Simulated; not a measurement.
Two states of TiO

```
Ti O
1.0
     2.28829    2.28829    0.00000
    -2.28829    2.28829    0.00000
     0.00000    0.00000    4.57658
Ti O
2 2
Direct
  0.00000 0.00000 0.00000
  0.50000 0.50000 0.50000
  0.00000 0.00000 0.50000
  0.50000 0.50000 0.00000
```

Single point with PBE, with U_eff = 3.9 eV on Ti d (all-electron-ortho-atomic projectors). Cutoff 420 eV, PAW datasets, 6×6×4 Γ-centred k mesh, fermi-dirac filling (width 0.1 eV).

State A: Ti1 up, Ti2 down (collinear spin). State B: Ti1 up, Ti2 up (collinear spin).

Task: Which state is lower, and how do they differ?

Result: State A is lower by 65.9 meV an atom at zero smearing.

| state | free energy (meV/atom) | largest moment in a small sphere (μB) | net moment (μB/cell) | gap on mesh (eV) | pressure (GPa) | largest force (eV/Å) |
| --- | --- | --- | --- | --- | --- | --- |
| A | 0.0 | 1.40 | 0.00 | 1.03 | -4.2 | 0.00 |
| B | 65.6 | 1.45 | 4.00 | 0.36 | -1.3 | 0.00 |

Origin: a known structure type with other elements, at an estimated volume, so it need not be a known compound. Caveats: the k mesh is coarse if the cell is a metal; the gap is not wide against the smearing.

Cost: of two timed runs behind this (inputs of 4 atoms), the shorter took 53 s of wall time and the longer 54 s, on one thread (processor not recorded). The program was a development build.
